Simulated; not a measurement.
**Pd interstitial in GdBPd3, calculated**

Level of theory: PBEsol, collinear spin, scalar-relativistic; plane waves to 420 eV (PAW set soft_2), k-mesh 4×4×4 shifted by half a step.

The relaxed host crystal (no gap at this level of theory):

```xyz
5
Lattice="4.2762 0.0000 0.0000 0.0000 4.2762 0.0000 0.0000 0.0000 4.2762" Properties=species:S:1:pos:R:3 pbc="T T T"
Gd    0.0000    0.0000    0.0000
Pd    0.0000    2.1381    2.1381
Pd    2.1381    0.0000    2.1381
Pd    2.1381    2.1381    0.0000
B     2.1381    2.1381    2.1381
```

Supercell of 20 atoms, rows of the matrix [[-1,1,1],[1,-1,1],[1,1,-1]] times the cell vectors; Pd interstitial at (0.000, 0.000, 0.500) in fractions of the cell above. Atoms are relaxed at the host's cell, from a start shaken by 0.05 Å near the defect.

**Question.** How does the lattice relax around the defect?

**Answer.** Nearest atoms to the added Pd: relaxed B 2.30 Å, B 2.30 Å, Pd 2.50 Å, Pd 2.50 Å, Pd 2.60 Å, Pd 2.60 Å, Gd 2.62 Å, Gd 2.64 Å.

The largest move of an atom from its ideal place is 0.8 Å, so the cell rearranged and didn't merely relax.

```csv
charge,moment of the cell (μB),gap of the cell on the mesh (eV)
0,28.28,0.00
```

At charge 0 the unpaired electrons sit on atoms with moments (μB): 4 Gd of 6.90.

No formation energy is given, since most atoms moved, by that rearrangement or by a distortion of the host itself.

Relaxed cell at charge 0:

```
GdBPd3 Pd_i charge 0
1.0
    -4.2762    4.2762    4.2762
     4.2762   -4.2762    4.2762
     4.2762    4.2762   -4.2762
Gd Pd B
4 13 4
Direct
  0.0168 0.5343 0.5367
  0.5327 0.0181 0.5364
  0.5084 0.5097 0.9168
  0.9281 0.9294 0.9347
  0.4825 0.8181 0.7931
  0.9973 0.2242 0.6832
  0.0084 0.7293 0.2326
  0.5642 0.2799 0.3474
  0.2784 0.5654 0.3474
  0.7280 0.0097 0.2327
  0.8167 0.4837 0.7931
  0.2230 0.9988 0.6833
  0.2149 0.2162 0.4261
  0.7085 0.7100 0.4122
  0.7498 0.2792 0.0513
  0.2779 0.7510 0.0511
  0.2802 0.2816 0.0485
  0.5491 0.5504 0.5771
  0.9582 0.9594 0.4151
  0.0333 0.4081 0.0038
  0.4068 0.0345 0.0039
```

Caveats: Gd without a U keeps its half-filled shell, but its 4f levels lie too near the Fermi level; open f or d shells may hold a state above the lowest; most atoms moved far, the host may distort by itself; small supercell, so energies and levels can be off by tenths of an eV; one random start near the defect, so other minima are possible; the structure is a trial one, which the measured volume doesn't suit well.

Wall times, where recorded: PBEsol cell relaxation (2 runs, 5 atoms), 6.9 to 7.6 s each; PBEsol single point (20 atoms), 14 s; PBEsol relaxation (21 atoms), 29 min. They ran on 8 threads of Arm Neoverse V2. Launch command: `dft run input.yaml --threads 8 --pin off --max-ram 14336MiB --backend cpu --events-out ev --progress --plain --runs-dir out`. Each time covers all that its run computed. The machines were shared with other jobs. The program was a development build.
